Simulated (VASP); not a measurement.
# Mn₃Sn: electric field gradients, 5 variants

Mn₃Sn, P6_3/mmc (no. 194), 8 atoms in the cell. PBE, electric field gradients; PAW potentials Sn_d, Mn_pv (PBE set).

| Cell | Vzz of Mn (V/Å²) | Vzz of Sn (V/Å²) |
|---|---|---|
| strain = -0.02 | 20.23 | -55.11 |
| strain = -0.01 | -20.66 | -45.83 |
| as given | -21.29 | -37.28 |
| strain = 0.01 | -21.97 | -28.56 |
| strain = 0.02 | -22.72 | -19.39 |

Limits: rows 1, 2: where the asymmetry is near 1, two components of opposite sign are almost equal, so the sign of Vzz can flip with a small change; the run is of a ferromagnetic state; the crystal's own order may differ; the strain is along z alone, with the lattice in the plane and the fractional coordinates held.

## Input of the first row

INCAR:
```
ALGO = Normal
EDIFF = 1E-7
ENCUT = 400
GGA = PE
ISMEAR = 1
ISPIN = 2
KPAR = 4
LASPH = True
LCHARG = False
LEFG = True
LMAXMIX = 4
LORBIT = 11
LREAL = False
LWAVE = False
MAGMOM = 0 0 4 4 4 4 4 4
NELM = 120
PREC = Accurate
QUAD_EFG = 0 330
SIGMA = 0.1
```

KPOINTS:
```
k-points
0
Gamma
  7 7 7
```

POSCAR:
```
Mn3Sn
1.0
    5.6700000000      0.0000000000      0.0000000000
   -2.8350000000      4.9103640395      0.0000000000
    0.0000000000      0.0000000000      4.4394000000
Sn Mn
2 6
Direct
    0.6666666667      0.3333333333      0.7500000000
    0.3333333333      0.6666666667      0.2500000000
    0.6659999999      0.8330000000      0.7500000000
    0.8330000000      0.1670000001      0.2500000000
    0.1670000001      0.3340000001      0.7500000000
    0.3340000001      0.1670000001      0.2500000000
    0.1670000001      0.8330000000      0.7500000000
    0.8330000000      0.6659999999      0.2500000000
```

Commands:
```
cat potpaw_PBE.64/Sn_d/POTCAR potpaw_PBE.64/Mn_pv/POTCAR > POTCAR
mpirun -np 4 vasp_std > vasp.out
```

VASP 6.6.1 took 260 s on 4 cores (AMD EPYC 7R43 (Zen 3)), a shared host.
